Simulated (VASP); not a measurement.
# SnGe in VASP: relaxing the cell with several functionals, part 2 of 2

The system is zincblende SnGe, a generated structure that needn't be the ground state.

VASP 6.6.1, plane waves, PAW. The steps go on from the part before.

## Step 4: Relaxing with LDA

INCAR

```
ENCUT = 600.000000
SIGMA = 0.020000
EDIFF = 1.00e-07
EDIFFG = -5.00e-03
GGA = CA
PREC = Accurate
IBRION = 2
ISIF = 3
ISMEAR = -1
NBANDS = 21
NELM = 120
NSW = 40
LASPH = .TRUE.
LCHARG = .FALSE.
LWAVE = .FALSE.
LREAL = .FALSE.
```

KPOINTS

```
KPOINTS created by Atomic Simulation Environment
0
Gamma
6 6 6
0 0 0
```

POSCAR

```
Sn Ge
 1.0000000000000000
     0.0000000000000000    3.1091231586591657    3.1091231586591657
     3.1091231586591657    0.0000000000000000    3.1091231586591657
     3.1091231586591657    3.1091231586591657    0.0000000000000000
 Sn  Ge
   1   1
Cartesian
  0.0000000000000000  0.0000000000000000 -0.0000000000000000
  1.5545615793295828  1.5545615793295828  1.5545615793295828
```

The run uses the recommended LDA PAW datasets (28 valence electrons a neutral cell).

On the command line:

```console
mpirun -np 1 vasp_std
```

The first run moved the cell so far that it was started again from its end, on a fresh basis. The second run's POSCAR:

```
Sn Ge
 1.0000000000000000
     0.0000000000000000    3.0323667475826550    3.0323667475826550
     3.0323667475826550    0.0000000000000000    3.0323667475826550
     3.0323667475826550    3.0323667475826550   -0.0000000000000000
 Sn  Ge
   1   1
Cartesian
  0.0000000000000000  0.0000000000000000  0.0000000000000000
  1.5161833737913275  1.5161833737913275  1.5161833737913275
```

The files below are the second run's.

Standard output, without the iteration lines:

```text
POSCAR found type information on POSCAR SnGe
 POSCAR found :  2 types and       2 ions
 LDA part: xc-table for (Slater(with rela. corr.)+CA(PZ))
 , standard interpolation
 POSCAR, INCAR and KPOINTS ok, starting setup
 FFT: planning ... GRIDC
 FFT: planning ... GRID_SOFT
 FFT: planning ... GRID
 WAVECAR not read
 WARNING: random wavefunctions but no delay for mixing, default for NELMDL
 entering main loop
 curvature:   0.00 expect dE= 0.000E+00 dE for cont linesearch  0.000E+00
 search vector abs. value=  0.116E-04
 bond charge predicted
 bond charge predicted
 curvature:  -0.19 expect dE=-0.848E-07 dE for cont linesearch -0.848E-07
 trial: gam=-0.15602 g(F)=  0.286E-47 g(S)=  0.436E-06 ort = 0.225E-05 (trialstep = 0.878E+00)
 search vector abs. value=  0.164E-07
 reached required accuracy - stopping structural energy minimisation
```

OSZICAR:

```text
N       E                     dE             d eps       ncg     rms          rms(c)
DAV:   1     0.221687047342E+03    0.22169E+03   -0.15802E+04   735   0.297E+03
DAV:   2     0.231830649274E+02   -0.19850E+03   -0.19282E+03   672   0.610E+02
DAV:   3    -0.849748019114E+01   -0.31681E+02   -0.31520E+02   782   0.163E+02
DAV:   4    -0.972725667936E+01   -0.12298E+01   -0.12292E+01   762   0.355E+01
DAV:   5    -0.976236459163E+01   -0.35108E-01   -0.35107E-01   921   0.597E+00    0.345E+00
DAV:   6    -0.961633220899E+01    0.14603E+00   -0.11398E-01   912   0.350E+00    0.193E+00
DAV:   7    -0.956467564556E+01    0.51657E-01   -0.88547E-02   717   0.236E+00    0.308E-01
DAV:   8    -0.956377563508E+01    0.90001E-03   -0.10690E-02   824   0.136E+00    0.928E-02
DAV:   9    -0.956391380954E+01   -0.13817E-03   -0.84693E-04   772   0.297E-01    0.433E-02
DAV:  10    -0.956392527033E+01   -0.11461E-04   -0.85088E-05   951   0.130E-01    0.879E-03
DAV:  11    -0.956392419942E+01    0.10709E-05   -0.14608E-05   905   0.726E-02    0.326E-03
DAV:  12    -0.956392410925E+01    0.90167E-07   -0.15007E-06   815   0.124E-02    0.101E-03
DAV:  13    -0.956392412625E+01   -0.16995E-07   -0.16398E-07   625   0.465E-03
   1 F= -.95639241E+01 E0= -.95636508E+01  d E =-.956392E+01
       N       E                     dE             d eps       ncg     rms          rms(c)
DAV:   1    -0.956418499531E+01   -0.26089E-03   -0.43640E-03   817   0.113E+00    0.906E-02
DAV:   2    -0.956397996808E+01    0.20503E-03   -0.30259E-04   884   0.308E-01    0.432E-02
DAV:   3    -0.956392491347E+01    0.55055E-04   -0.11891E-04   912   0.172E-01    0.974E-03
DAV:   4    -0.956392120321E+01    0.37103E-05   -0.84447E-06   884   0.447E-02    0.324E-03
DAV:   5    -0.956392104243E+01    0.16078E-06   -0.35215E-07   830   0.825E-03    0.150E-03
DAV:   6    -0.956392103836E+01    0.40736E-08   -0.27959E-08   421   0.219E-03
   2 F= -.95639210E+01 E0= -.95636462E+01  d E =0.308789E-05
       N       E                     dE             d eps       ncg     rms          rms(c)
DAV:   1    -0.956402328524E+01   -0.10224E-03   -0.16289E-03   817   0.689E-01    0.553E-02
DAV:   2    -0.956394696931E+01    0.76316E-04   -0.11272E-04   874   0.188E-01    0.264E-02
DAV:   3    -0.956392637496E+01    0.20594E-04   -0.44502E-05   897   0.105E-01    0.593E-03
DAV:   4    -0.956392497047E+01    0.14045E-05   -0.31571E-06   882   0.274E-02    0.198E-03
DAV:   5    -0.956392489904E+01    0.71430E-07   -0.10139E-07   462   0.508E-03
   3 F= -.95639249E+01 E0= -.95636510E+01  d E =-.772792E-06
```

From OUTCAR:

```text
k-points           NKPTS =     16   k-points in BZ     NKDIM =     16   number of bands    NBANDS=     21

   NELECT =      28.0000    total number of electrons

   dimension x,y,z NGX =    36 NGY =   36 NGZ =   36
   dimension x,y,z NGXF=    72 NGYF=   72 NGZF=   72

  energy-cutoff  :      600.00
  volume of cell :       55.75
      direct lattice vectors                 reciprocal lattice vectors
     0.000000000  3.032005706  3.032005706    -0.164907341  0.164907341  0.164907341
     3.032005706 -0.000000000  3.032005706     0.164907341 -0.164907341  0.164907341
     3.032005706  3.032005706  0.000000000     0.164907341  0.164907341 -0.164907341

 k-points in reciprocal lattice and weights: KPOINTS created by Atomic Simulation Env
   0.00000000  0.00000000  0.00000000       0.005
   0.16666667  0.00000000  0.00000000       0.037
   0.33333333  0.00000000  0.00000000       0.037
   0.50000000  0.00000000  0.00000000       0.019
   0.16666667  0.16666667  0.00000000       0.028
   0.33333333  0.16666667  0.00000000       0.111
   0.50000000  0.16666667  0.00000000       0.111
  -0.33333333  0.16666667  0.00000000       0.111
[... 8 more k-points ...]

 E-fermi :   5.2503

 k-point     1 :       0.0000    0.0000    0.0000
  band No.  band energies     occupation
      1     -19.4173      2.00000
      2     -19.4173      2.00000
      3     -19.4173      2.00000
      4     -19.3973      2.00000
      5     -19.3973      2.00000
      6     -16.2156      2.00000
      7     -16.2156      2.00000
      8     -16.2156      2.00000
      9     -16.1672      2.00000
     10     -16.1672      2.00000
     11      -6.4220      2.00000
     12       4.6376      2.00000
     13       5.3405      0.02180
     14       5.3405      0.02180
     15       5.3405      0.02180
     16       7.6941      0.00000
     17       7.6941      0.00000
     18       7.6941      0.00000
     19      10.9464      0.00000
     20      14.1003      0.00000
     21      14.1003      0.00000

 k-point     2 :       0.1667    0.0000    0.0000
  band No.  band energies     occupation
      1     -19.4176      2.00000
      2     -19.4176      2.00000
      3     -19.4171      2.00000
      4     -19.3965      2.00000
      5     -19.3965      2.00000
      6     -16.2174      2.00000
      7     -16.2118      2.00000
      8     -16.2118      2.00000
      9     -16.1677      2.00000
     10     -16.1677      2.00000
     11      -6.1237      2.00000
     12       2.2483      2.00000
     13       4.8661      2.00000
     14       4.8661      2.00000
     15       5.8822      0.00000
     16       8.3049      0.00000
     17       8.3049      0.00000
     18       8.8870      0.00000
     19      12.2124      0.00000
     20      12.9080      0.00000
     21      12.9080      0.00000

 k-point     3 :       0.3333    0.0000    0.0000
  band No.  band energies     occupation
      1     -19.4180      2.00000
      2     -19.4180      2.00000
      3     -19.4168      2.00000
      4     -19.3953      2.00000
      5     -19.3953      2.00000
      6     -16.2210      2.00000
      7     -16.2054      2.00000
      8     -16.2054      2.00000
      9     -16.1674      2.00000
     10     -16.1674      2.00000
     11      -5.3039      2.00000
     12      -0.3104      2.00000
     13       4.2687      2.00000
     14       4.2687      2.00000
     15       5.4422      0.00014
     16       8.8029      0.00000
     17       8.8029      0.00000
     18      11.2060      0.00000
     19      12.1838      0.00000
     20      13.4018      0.00000
     21      13.4018      0.00000

[... the tables of k-points 4 to 16 left out ...]

  Total       -0.0024537     -0.0024537     -0.0024537      0.0000000      0.0000000     -0.0000000
  in kB       -0.0705201     -0.0705201     -0.0705201      0.0000000      0.0000000     -0.0000000
  external PRESSURE =      -0.0705201 kB  Pullay stress =       0.0000000 kB

 POSITION                                       TOTAL-FORCE (eV/Angst)
 -----------------------------------------------------------------------------------
      0.00000     -0.00000      0.00000        -0.000000      0.000000     -0.000000
      1.51600      1.51600      1.51600         0.000000     -0.000000      0.000000
 -----------------------------------------------------------------------------------
    total drift:                               -0.000000     -0.000000     -0.000000

  FREE ENERGIE OF THE ION-ELECTRON SYSTEM (eV)
  ---------------------------------------------------
  free  energy   TOTEN  =        -9.5639248990 eV

  energy  without entropy=       -9.5633771021  energy(sigma->0) =       -9.56365100
```

CONTCAR

```
Sn Ge
   1.00000000000000
     0.0000000000000000    3.0320057064996671    3.0320057064996671
     3.0320057064996671   -0.0000000000000000    3.0320057064996671
     3.0320057064996671    3.0320057064996671    0.0000000000000000
  Sn              Ge
     1     1
Direct
     0.0000000000000000    0.0000000000000000    0.0000000000000000
     0.2500000000000000    0.2500000000000000    0.2500000000000000

  0.00000000E+00  0.00000000E+00  0.00000000E+00
  0.00000000E+00  0.00000000E+00  0.00000000E+00
```

Hardware: 1 MPI rank of Intel Xeon 6975P-C, shared host.

The path of the relaxation:

```
step  energy change (meV/atom)  largest force (eV/Å)  pressure (GPa)  volume (Å³/atom)
   1                       0.0                0.0000           -0.04            27.883
   2                       0.0                0.0000            0.06            27.858
   3                       0.0                0.0000           -0.01            27.873
```

|  | before | after | change |
| --- | --- | --- | --- |
| a (Å) | 6.218 | 6.064 | -2.48 % |
| volume (Å³/atom) | 30.055 | 27.873 | -7.26 % |
| shortest distance (Å) | 2.693 | 2.626 | -2.48 % |
| space group | F-43m | F-43m | same |

## Step 5: What came out

This closing draws on all 2 parts.

| level | a (Å) | volume (Å³/atom) | space group | unnamed code: volume (Å³/atom) |
| --- | --- | --- | --- | --- |
| PBE | 6.219 | 30.065 | F-43m | 30.055 |
| PBEsol | 6.119 | 28.638 | F-43m | 28.657 |
| LDA | 6.064 | 27.873 | F-43m | 27.841 |

**Reading.** The PBE run changed the volume by +13.0 % from its own start of 26.61 Å³/atom. LDA gives the smallest cell and PBE the largest, 7.9 % apart in volume. LDA's volume lies 7.3 % below PBE's. The two programs differ by at most 0.12 % in volume, much less than the spread of the functionals. Each program uses its own PAW datasets and cutoff. LDA means the Perdew–Zunger form in VASP and the Perdew–Wang form in the unnamed code.

Wall times with 2 atoms in the input: PBEsol relaxation, 10 s; LDA relaxation, 16 s; PBE relaxation, 16 s. They ran on one MPI rank of Intel Xeon 6975P-C. This isn't a like-for-like benchmark. The machines were shared with other jobs.
